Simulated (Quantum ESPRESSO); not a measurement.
**CrN in Quantum ESPRESSO: convergence with SCF threshold**

Crystal: CrN.

```
Cr N
1.0
     2.89625    0.00000    0.00000
    -1.44812    2.50822    0.00000
     0.00000    0.00000    2.82659
Cr N
1 1
Direct
  0.01162 0.00451 0.98129
  0.64572 0.32795 0.50745
```

The cell comes from a database or a generator and needn't be the stable form of this composition.

The cell isn't the ideal one: atoms moved at random, drawn with an rms of 0.05 Å.

| Property | Result |
| --- | --- |
| Program | Quantum ESPRESSO 7.5 |
| Task | single point |
| Functional | PBE |
| Potentials or basis | PseudoDojo 0.4.1 SR PBE standard |
| Cutoff | 1279 eV |
| Density cutoff | 5116 eV |
| k mesh | 6 × 6 × 5 |
| Occupations | methfessel-paxton, width 0.136 eV |
| Spin | collinear spin, ferromagnetic start |
| Starting moments | [3.0, 0.0] μB |

These are the settings of the first run; the series varies SCF threshold, with any setting tied to it.

Hardware: 1 thread of Arm Neoverse V1, on a shared host.

**Question.** The values tried are 0.001 Ry, 0.0001 Ry, 1e-05 Ry, 1e-06 Ry, 1e-07 Ry, 1e-08 Ry, 1e-10 Ry, 1e-12 Ry, loosest first. From which on does the absolute moment stay within 0.02 μB of the tightest run that finished?

**Answer.** From 1e-05 Ry on.

```csv
SCF threshold,"energy less the tightest run, at zero smearing (meV/atom)",pressure (GPa),largest force (eV/Å),absolute moment (μB),SCF cycles,CPU time (s),peak memory (GiB)
0.001 Ry,0.56,-46.82,0.411,1.39,8,80,0.16
0.0001 Ry,0.15,-44.93,0.412,1.38,9,88,0.16
1e-05 Ry,0.02,-44.91,0.412,1.36,10,97,0.16
1e-06 Ry,0.01,-44.72,0.414,1.35,12,110,0.16
1e-07 Ry,0.00,-45.00,0.414,1.35,13,120,0.16
1e-08 Ry,0.00,-44.97,0.414,1.35,15,140,0.16
1e-10 Ry,0.00,-44.97,0.414,1.35,19,180,0.16
1e-12 Ry,0.00,-44.97,0.414,1.35,23,220,0.16
```

Against the tightest run, the energy stays within 1 meV/atom from 0.001 Ry on; the pressure stays within 0.1 GPa from 1e-07 Ry on; the largest force stays within 0.005 eV/Å from 0.001 Ry on. The tightest run that finished is the yardstick and may itself not be fully converged.

Caveat, for the tightest run too: the k mesh is coarse (spacing up to 0.44 Å⁻¹), so the values aren't converged; the cell as given lies far from equilibrium; a cell with one magnetic atom can't hold antiferromagnetic order, which such compounds often take.
